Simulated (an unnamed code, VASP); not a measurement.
## Mn: VASP beside the unnamed code

File INCAR:

```
SYSTEM = Mn
PREC     = Accurate       ! precision mode
ENCUT    = 600            ! plane-wave cutoff, eV
EDIFF    = 1E-6           ! SCF threshold, eV
ISMEAR   = 0              ! smearing method
SIGMA    = 0.1            ! smearing width, eV
LREAL    = .FALSE.        ! projectors in reciprocal space
LASPH    = .TRUE.         ! aspherical terms in the spheres
NELM     = 100            ! most SCF steps
ALGO     = Fast           ! electronic algorithm
ISIF     = 3              ! what is computed and relaxed
LWAVE    = .FALSE.        ! write WAVECAR
LCHARG   = .FALSE.        ! write CHGCAR
GGA      = PE             ! functional
IBRION   = 2              ! ionic algorithm
NSW      = 100            ! ionic steps
EDIFFG   = -0.01          ! ionic threshold
```

KPOINTS

```
Automatic mesh
0
G
  27 27 26
  0 0 0
```

File POSCAR:

```
Mn
1.0
    2.4828716261      0.0000000000      0.0000000000
   -1.2414358130      2.1502299025      0.0000000000
    0.0000000000      0.0000000000      2.1344661209
Mn
1
Direct
    0.0000000000      0.0000000000      0.0000000000
```

Input for the unnamed code:

```yaml
crystal:
  lattice:
    - [2.4828716261, 0.0, 0.0]
    - [-1.241435813, 2.1502299025, 0.0]
    - [0.0, 0.0, 2.1344661209]
  atoms:
    - { symbol: Mn, position: [0.0, 0.0, 0.0] }
basis:
  ecutwfc: 420
kpoints:
  mp_grid: { grid: [27, 27, 26] }
hamiltonian:
  xc: pbe
scf:
  occupations: { method: gaussian, width: 0.1 }
output:
  forces: true
  stress: true
  eigenvalues: true
relax:
  adjacent_minimum: "off"
  f_tol: 0.01
  max_steps: 80
  cell: { stress_tol: 0.05 }
```

Alike in both runs: task relaxation of cell and atoms; functional PBE; k mesh 27 × 27 × 26; occupations gaussian, width 0.1 eV; no spin polarisation.

|  | VASP | unnamed code |
| --- | --- | --- |
| version | VASP 6.6.1 | unnamed code |
| potentials or method | VASP PAW PBE potentials, release 64 (Mn_pv) | scalar-relativistic, plane waves, PAW |
| plane-wave cutoff (eV) | 600 | 420 |
| valence electrons in the cell | 13 | 15 |

The unnamed code gave:

```
gap on the k mesh at the Fermi level, each at its own relaxed structure (eV) : none
relaxed volume (Å³/atom)                                                     : 11.38
relaxed cell length with the largest relative difference (Å)                 : 2.134
```

Q: What did VASP give for the same quantities?

A: gap on the k mesh at the Fermi level, each at its own relaxed structure (eV): none; relaxed volume (Å³/atom): 11.41; relaxed cell length with the largest relative difference (Å): 2.137.

A gap of «none» marks a metal or a gap that the smearing closes. The two sets of potentials don't hold the same shells in valence.

Caveats: the run has no spin polarisation. Spin polarisation is off, so any magnetic state and its effect on volume and gap are missing.
